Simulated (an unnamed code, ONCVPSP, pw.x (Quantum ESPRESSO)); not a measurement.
## Hf: does the ONCV potential hold in the solid?

```json
{
 "Element": "Hf (Z = 72)",
 "Generator": "ONCVPSP 4.0.1",
 "Type": "optimised norm-conserving Vanderbilt (ONCV)",
 "Functional": "PBE",
 "Relativity": "scalar-relativistic",
 "Frozen core": "[Xe] 4f14",
 "Valence charge": "4",
 "Reference configuration": "5d2.5 6s1.5",
 "Partial waves": "6s: rc 2.80 bohr, ncon 5, nbas 9, qcut 1.8 1/bohr, 2 projectors, debl 1.4 Ha; p scattering state at 0.04 Ha: rc 3.60 bohr, ncon 3, nbas 6, qcut 2 1/bohr, 2 projectors, debl 2 Ha; 5d: rc 3.30 bohr, ncon 4, nbas 8, qcut 4.1 1/bohr, 2 projectors, debl 1.8 Ha",
 "Local potential": "polynomial inside 1.95 bohr (lpopt 4, dvloc0 0 Ha)",
 "Core correction": "Teter function, fcfact 4.75, rcfact 1.45"
}
```

In the p channel the program set the typed energies aside and used 0.050, 2.050 Ha.

Atomic tests: cutoffs needed: 6.6 Ha and 22 Ha (the cutoffs (Ha) at which the residual kinetic energy of the hardest occupied pseudo-wave falls to 1 and 0.1 mHa per electron) The cutoffs count occupied waves only; projector 2 of the s channel, the hardest unoccupied one, needs 18 Ha at the loose tolerance.; ghost test: no bound ghost flagged; GHOST(+) flagged for s at 32.2 eV, p at 61.5 eV; largest excitation error: -198 meV (all-electron minus pseudo) for 5d2 6s0, out of 4 test configurations.

Crystal test: diamond Hf in pw.x 7.5, no spin, 8³ k-points, Fermi–Dirac smearing 0.01 Ry, cutoffs 50/200 Ry. The reference is all-electron LAPW (unnamed code) with the same functional, mesh and smearing; V0 and B0 come from Birch–Murnaghan fits to the pressures at five volumes. Errors are pseudo minus all-electron; Δ is the rms difference of the E(V) curves that follow from these fits, minima aligned, over ±6 % about the mean V0. Mesh and smearing are coarse, so the numbers serve the comparison and aren't converged zero-temperature values; the lattice is a test structure that the element need not adopt.

```json
{"V (Å³/atom)": "33.483", "P all-electron (GPa)": "1.58", "P pseudo (GPa)": "-0.20"}
{"V (Å³/atom)": "34.364", "P all-electron (GPa)": "0.76", "P pseudo (GPa)": "-0.80"}
{"V (Å³/atom)": "35.245", "P all-electron (GPa)": "0.00", "P pseudo (GPa)": "-1.36"}
{"V (Å³/atom)": "36.126", "P all-electron (GPa)": "-0.71", "P pseudo (GPa)": "-1.91"}
{"V (Å³/atom)": "37.007", "P all-electron (GPa)": "-1.37", "P pseudo (GPa)": "-2.43"}
```

All-electron: a0 = 6.558 Å (V0 = 35.25 Å³/atom), B0 = 29.4 GPa.

Pseudopotential: mean pressure error (GPa): -1.39. The pressure does not cross zero within the volumes sampled, so no fit is given. The largest radius (3.60 bohr) exceeds half the bond length (2.68 bohr), so the spheres overlap, which is one possible source of error among others. This is a poor potential for the solid. The generator flags a localised state at positive energy (s at 32 eV).

**Question.** At the middle volume, how do free energy and pressure move when the wave cutoff is lowered (ecutrho kept at four times it)?

**Answer.**

```json
{"cutoff (Ry)": "22", "shift of F (meV/atom)": "+17.9", "shift of P (GPa)": "-0.08"}
{"cutoff (Ry)": "30", "shift of F (meV/atom)": "+9.0", "shift of P (GPa)": "+0.05"}
{"cutoff (Ry)": "40", "shift of F (meV/atom)": "+5.5", "shift of P (GPa)": "-0.03"}
```

The 8 pw.x runs together took about 99 s on one core of a shared server CPU.
